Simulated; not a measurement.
# AlAs5: from a guess to a relaxed structure

These are results of DFT PBE, scalar-relativistic, plane waves, PAW, not measurements. Cutoff 420 eV, Gaussian smearing, Γ-centred meshes. Cell and atoms relax first on a coarse mesh, the cell is then made exact in the group found at 0.06 to 0.08 Å, and last on a converged mesh; the steps can't lower the symmetry of their start. No spin polarisation.

A trial structure of AlAs5 was built thus: random cell by space group and Wyckoff sites (P-3m1, No. 164). Its size is a rough estimate.

```xyz
6
Lattice="4.7449 0.0000 0.0000 -2.3724 4.1092 0.0000 0.0000 0.0000 6.7262" Properties=species:S:1:pos:R:3 pbc="T T T"
Al    0.0000    0.0000    0.0000
As    0.0000    2.7394    2.0257
As    2.3724    1.3697    4.7005
As    0.0000    2.7394    5.9320
As    2.3724    1.3697    0.7942
As    0.0000    0.0000    3.3631
```

Formation energies are uncorrected and refer to the elements' standard structures at the same level.

Task: Which structure results?

Result: The symmetry goes from P-3m1 (No. 164) to P6/mmm (No. 191). The volume per atom shrinks by 11.2 %, from 21.9 to 19.4 Å³. The shortest distance goes from 2.82 Å (As–As) to 2.67 Å (Al–As and As–As). The end is written in a standard setting, so origin, axes and order of atoms can differ from the start's. Conventional cell: a = 5.019 Å, c = 5.338 Å. Around Al lie 2 As at 2.67 Å and 6 As at 2.90 Å; around As on a site of symmetry -6m2 lie 2 As at 2.67 Å and 6 As at 2.90 Å; As on a second site of symmetry -6m2 is surrounded by 2 As at 2.67 Å, 3 Al at 2.90 Å and 3 As at 2.90 Å; As on a site of symmetry 6/mmm has 2 Al at 2.67 Å and 6 As at 2.90 Å.

```
Al As
1.0
     5.01889    0.00000    0.00000
    -2.50945    4.34649    0.00000
     0.00000    0.00000    5.33844
Al As
1 5
Direct
  0.00000 0.00000 0.00000
  0.33333 0.66667 0.50000
  0.66667 0.33333 0.50000
  0.33333 0.66667 0.00000
  0.66667 0.33333 0.00000
  0.00000 0.00000 0.50000
```

Task: Give its energy and gap.

Result: The energy over the elements is +0.16 eV/atom. The gap on the 6×6×6 mesh of the 6-atom cell is 0 eV (a metal).

A positive value: parting into the elements would lower its energy.

The last run used Gaussian smearing of 0.10 eV. The reference form of As is held partly by dispersion forces, which this level lacks. Symmetry constrained the relaxation, so the result can be a saddle point. Another cell of the same search, in P-3m1, lies 241 meV/atom lower, so this cell isn't the stable form at this level.

Run times: 3 of the runs behind this (PBE cell relaxation; inputs of 6 to 12 atoms) took 51 to 94 s of wall time each, on 1 to 4 threads of AMD EPYC 7R43 (Zen 3). Launch command of the longest: `dft run input.yaml --threads 4 --pin off --max-ram 10240MiB --backend cpu --events-out ev --progress --plain --runs-dir out`. The hosts were shared, so the times are rough. The program was a development build.
